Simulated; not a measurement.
**Ag3AuS2 — 33S NMR of the central transition**

Cell: a structure deposited in the COD whose atoms were relaxed with PBE, the cell held.

Space group P4_132 (No. 213); a = 9.7200 Å.

```csv
site,Wyckoff,site symmetry,x,y,z
Ag,24e,1,0.3832,0.0007,0.2512
S25,8c,.3.,0.2672,0.2672,0.2672
S33,8c,.3.,0.9860,0.9860,0.9860
Au,8c,.3.,0.1267,0.1267,0.1267
```

One atom of each set is listed.

Method: Kohn–Sham DFT, r2SCAN, plane waves and PAW, scalar-relativistic, 500 eV cutoff, Γ-centred 4×4×4 k-points, Fermi–Dirac smearing 0.05 eV.

33S has I = 3/2 and Q = -69.40 mb (Pyykkö 2018); at 9.4 T its Larmor frequency is ν₀ = 30.8 MHz. Only the quadrupole interaction is simulated: positions count from each site's isotropic chemical shift, and shift anisotropy, dipolar and J coupling are left out.

(1) Give C_Q, η, the quadrupolar product P_Q = |C_Q|(1 + η²/3)^½, the second-order isotropic shift and the breadth of the pattern (static powder) for each S site.

Results:

(1) 

```
site                          first shell  C_Q (MHz)     η  P_Q (MHz)  δ_QIS (ppm)  breadth (kHz)
 S25  1 Au at 2.37 Å, 6 Ag at 2.63–2.83 Å      -4.78  0.00       4.78         -603           96.7
 S33  1 Au at 2.37 Å, 6 Ag at 2.62–2.83 Å      -4.61  0.00       4.61         -561           89.8
```

δ_QIS = −(ν_Q²/30ν₀²)[I(I+1) − 3/4](1 + η²/3) × 10⁶ ppm with ν_Q = 3|C_Q|/[2I(2I−1)]; it falls as 1/B₀² in ppm, and the breadth as 1/B₀ in kHz.

An axis of threefold or higher order runs through S25 and S33, so V_zz lies along it and η is zero.

Without spin–orbit coupling the gradients at and beside Au can be off by some per cent, at some sites by more.

Hardware: 4 threads of Intel Xeon Processor @ 2.70GHz (x86_64; 62 cores open to the job, memory cap 8.0 GiB, no GPU), a shared host with a load of 0.8 a core. Wall time 6 min, CPU time 21 min, peak memory 5.6 GiB.
